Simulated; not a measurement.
**CaO (honeycomb monolayer): the band gap by level of theory**

All numbers come from a plane-wave code. Spin-unpolarised throughout. Whether this structure exists isn't addressed.

CaO as a honeycomb monolayer, relaxed with r2SCAN. In-plane lattice: a = 3.760 Å, b = 3.760 Å, γ = 120.0°; thickness between the outer nuclei 0.00 Å. Around Ca lie 3 O at 2.17 Å; around O lie 3 Ca at 2.17 Å.

```cif
data_structure
_symmetry_space_group_name_H-M 'P 1'
_symmetry_Int_Tables_number 1
_cell_length_a 3.7604
_cell_length_b 3.7604
_cell_length_c 24.6000
_cell_angle_alpha 90.000
_cell_angle_beta 90.000
_cell_angle_gamma 120.000
_cell_volume 301.25
loop_
_atom_site_label
_atom_site_type_symbol
_atom_site_fract_x
_atom_site_fract_y
_atom_site_fract_z
_atom_site_occupancy
Ca1 Ca 0.33333 0.66667 0.33333 1
O1 O 0.66667 0.33333 0.33333 1
```
Periodic in the plane only; c spans the vacuum.

Relaxed lattice by functional, symmetry kept:
```
functional   k mesh  a (Å)  thickness (Å)
       PBE  12×12×1  3.773           0.00
    r2SCAN  12×12×1  3.760           0.00
    PBEsol  12×12×1  3.737           0.00
       LDA  12×12×1  3.699           0.00
     HSE06    6×6×1  3.755           0.00
```

Band edges at fixed r2SCAN geometry:

| level | k mesh | gap (eV) | kind | edges | least direct gap (eV) |
| --- | --- | --- | --- | --- | --- |
| LDA | 12×12×1 | 2.66 | indirect | M → Γ | 3.09 |
| PBE | 12×12×1 | 2.57 | indirect | M → Γ | 3.01 |
| r2SCAN | 12×12×1 | 3.10 | indirect | M → Γ | 3.54 |
| HSE06 | 6×6×1 | 3.83 | indirect | M → Γ | 4.16 |
| PBE0 | 6×6×1 | 4.55 | indirect | M → Γ | 4.88 |
| r2SCAN0 | 6×6×1 | 4.90 | indirect | M → Γ | 5.24 |

PBE: smearing of 0.02 eV; the others have fixed occupations.
Wave cutoffs: 420 eV, 500 eV (r2SCAN, r2SCAN0). Set aside, since their points miss a band edge that the other levels read or their mesh is too coarse: Hartree-Fock.

HSE06 gives an indirect gap of 3.83 eV, from M to Γ; the least direct gap is 4.16 eV at Γ.

r2SCAN covers 42 % of the step from PBE to HSE06. All these functionals give a gap of the same kind, indirect.

The meshes of the hybrids are coarse, so their gaps aren't converged to the digits shown.

Timing: 11 timed runs behind this (inputs of 2 atoms) took 3.5 to 49 s of wall time each (median 8.5 s), on 2 threads of AMD EPYC 7R13 (Zen 3), plus one NVIDIA H100 GPU for 8 of the runs. Of these: LDA single point, 3.5 s on 2 threads; PBEsol relaxation, 5.4 s on one NVIDIA H100 GPU, with 2 threads; PBE relaxation, 6.3 s on one NVIDIA H100 GPU, with 2 threads; r2SCAN single point, 8.7 s on 2 threads; HSE06 single point, 17 s on one NVIDIA H100 GPU, with 2 threads; HSE06 relaxation, 49 s on one NVIDIA H100 GPU, with 2 threads. Each time covers all that its run computed. The hosts were shared, so the times are rough. The program was a development build.
